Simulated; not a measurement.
WSeS: relaxed-ion elastic tensor

Theory: DFT PBE, scalar-relativistic, plane waves, PAW. Cutoff 420 eV, 12×12×2 k-points (Γ-centred), fixed occupations. No spin polarisation.

Relaxed structure:
```
W Se S
1.0
     3.25350    0.00000    0.00000
    -1.62675    2.81762    0.00000
     0.00000    0.00000   14.57884
W Se S
2 2 2
Direct
  0.66667 0.33333 0.74993
  0.33333 0.66667 0.24993
  0.33333 0.66667 0.86749
  0.66667 0.33333 0.36749
  0.33333 0.66667 0.64458
  0.66667 0.33333 0.14458
```

The cell was found from a proposed guess, not taken from experiment. Spin–orbit coupling is left out, which matters for heavy elements. No dispersion correction is applied, so modes and constants that involve weak contacts between layers, chains or molecules come out too soft.

**Question.** Give the relaxed-ion elastic constants (GPa, Voigt order xx yy zz yz xz xy, on the Cartesian axes of the cell above).

**Answer.**
C11 = 180.8, C12 = 36.6, C13 = 0.9, C22 = 180.8, C23 = 0.9, C33 = 3.1, C44 = 1.1, C55 = 1.1, C66 = 72.1 GPa; the others vanish.

**Question.** Is the crystal stable against homogeneous strain?

**Answer.** Yes: the least eigenvalue of the tensor is 1.1 GPa.

**Question.** And the moduli of a polycrystal (Hill averages)?

**Answer.** B = 26 GPa, G = 19 GPa, E = 47 GPa, ν = 0.20.

Cost: the PBE elastic-constant run behind this (6 atoms in its input) took 33 min on one thread of Arm Neoverse V2, with a peak memory of 0.93 GiB. The command was `dft run input.yaml --threads 1 --pin off --max-ram 2560MiB --backend cpu --events-out ev --progress --plain --runs-dir out`. The host was shared, so the time is rough. The program was a development build.
